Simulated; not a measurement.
Put Sc₂Ga₄N in R-3m (No. 166): Sc on 6c; Ga on 6c and 6c; N on 3a. This trial cell of Sc₂Ga₄N was written down by chemical analogy.

Level of theory: DFT PBE, scalar-relativistic, plane waves, PAW. Cutoff 420 eV, Γ-centred mesh, Gaussian smearing, no spin polarisation.

Energies over the elements count from the elements' standard structures at the same level (N₂ as a molecule), with no fitted energy shifts.

**Question.** Predict the relaxed structure.

**Answer.**

Space group R-3m:H (No. 166). a = 3.230 Å, b = 3.230 Å, c = 39.940 Å, α = 90.00°, β = 90.00°, γ = 120.00°
| atom | site | symmetry | x | y | z |
| --- | --- | --- | --- | --- | --- |
| Sc | 6c | 3m | 0.6667 | 0.3333 | 0.9697 |
| Ga | 6c | 3m | 0.3333 | 0.6667 | 0.8596 |
| Ga | 6c | 3m | 0.0000 | 0.0000 | 0.9114 |
| N | 3a | -3m | 0.0000 | 0.0000 | 0.0000 |

Around Sc lie 3 N at 2.22 Å, 3 Ga at 2.98 Å and 9 Sc at 3.05–3.23 Å; Ga on its first site has 6 Ga at 2.79–2.81 Å and 6 Ga at 3.23 Å; around Ga on its second site lie 3 Ga at 2.79 Å, 3 Sc at 2.98 Å, 6 Ga at 3.23 Å and 1 N at 3.54 Å; N is surrounded by 6 Sc at 2.22 Å, 6 N at 3.23 Å and 2 Ga at 3.54 Å. Another local minimum with the same sites may exist.

**Question.** And its energy and gap?

**Answer.** The energy over the elements is −0.62 eV/atom. The gap on the 12×12×12 mesh of the 7-atom cell is 0 eV (a metal).

The last run used Gaussian smearing of 0.10 eV. A structure relaxed within its symmetry needn't be a true minimum. Another cell of the same search, in P-3m1, lies 72 meV/atom lower, so this cell isn't the stable form at this level.

Wall-clock times, where recorded: PBE single point (2 runs, 7 atoms), 23 to 24 s each; PBE cell relaxation (3 runs, 7 to 14 atoms), 31 s to 2.9 min each. They ran on one thread of Intel Xeon 6975P-C (Granite Rapids). Launch command: `dft run input.yaml --threads 1 --pin off --max-ram 2560MiB --backend cpu --events-out ev --progress --plain --runs-dir out`. Each time covers all that its run computed. The hosts were shared with other jobs. The program was a development build.
